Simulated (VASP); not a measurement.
# C: G0W0 on PBE, by volume over the given one and cell

C, Fd-3m (no. 227), 2 atoms in the cell. PBE, GW; PAW potentials C_GW (PBE set).

| Volume over the given one | Cell | Quasiparticle gap on the mesh (eV) | Gap of the starting point on the mesh (eV) | Quasiparticle gap at the zone centre (eV) | Starting gap at the zone centre (eV) | Correction of the gap between the band edges on the mesh (eV) | Time (s) |
|---|---|---|---|---|---|---|---|
| 0.94 | scale = 0.94 | 6.02 | 4.59 | 7.50 | 5.76 | 1.43 | 5.0 |
| 0.97 | scale = 0.97 | 5.92 | 4.51 | 7.40 | 5.67 | 1.41 | 5.0 |
| 1 | as given | 5.83 | 4.43 | 7.30 | 5.58 | 1.40 | 5.0 |
| 1.03 | scale = 1.03 | 5.75 | 4.36 | 7.21 | 5.50 | 1.39 | 5.1 |

Limits: the gaps are those between levels on the mesh, so a band edge that lies off it isn't seen.

## Input of the first row

INCAR.step1:
```
SYSTEM = C
PREC = Accurate ; ENCUT = 500
ISMEAR = 0 ; SIGMA = 0.05
LASPH = .True. ; LREAL = .False.
GGA = PE ; ALGO = Normal
EDIFF = 1E-8 ; NELM = 150
LWAVE = .True. ; LCHARG = .False.
KPAR = 4
```

INCAR.step2, as INCAR.step1 but for:
```
- ALGO = Normal
- NELM = 150
+ ALGO = Exact
+ NELM = 1
+ ISTART = 1
+ NBANDS = 72
+ LOPTICS = .True.
```

INCAR.step3:
```
SYSTEM = C
PREC = Accurate ; ENCUT = 500
ISMEAR = 0 ; SIGMA = 0.05
LASPH = .True. ; LREAL = .False.
GGA = PE ; ALGO = EVGW0
NBANDS = 72 ; NBANDSGW = 8
ENCUTGW = 200 ; NOMEGA = 96
PRECFOCK = Fast ; ISTART = 1
LWAVE = .False. ; LCHARG = .False.
NELMGW = 1 ; OMEGAMAX = 30
KPAR = 4
```

KPOINTS:
```
k-points
0
Gamma
  4 4 4
```

POSCAR:
```
C
1.0
    0.0000000000      1.7469644787      1.7469644787
    1.7469644787      0.0000000000      1.7469644787
    1.7469644787      1.7469644787      0.0000000000
C
2
Direct
    0.7500000000      0.7500000000      0.7500000000
    0.5000000000      0.5000000000      0.5000000000
```

Commands (each step's output is kept before the next begins):
```
cat potpaw_PBE.64/C_GW/POTCAR > POTCAR
cp INCAR.step1 INCAR
mpirun -np 4 vasp_std > vasp.out
cp INCAR.step2 INCAR
mpirun -np 4 vasp_std > vasp.out
cp INCAR.step3 INCAR
mpirun -np 4 vasp_std > vasp.out
```

VASP 6.6.1 took 5.0 s on 4 cores (AMD EPYC 9R45 (Zen 5)), a shared host.
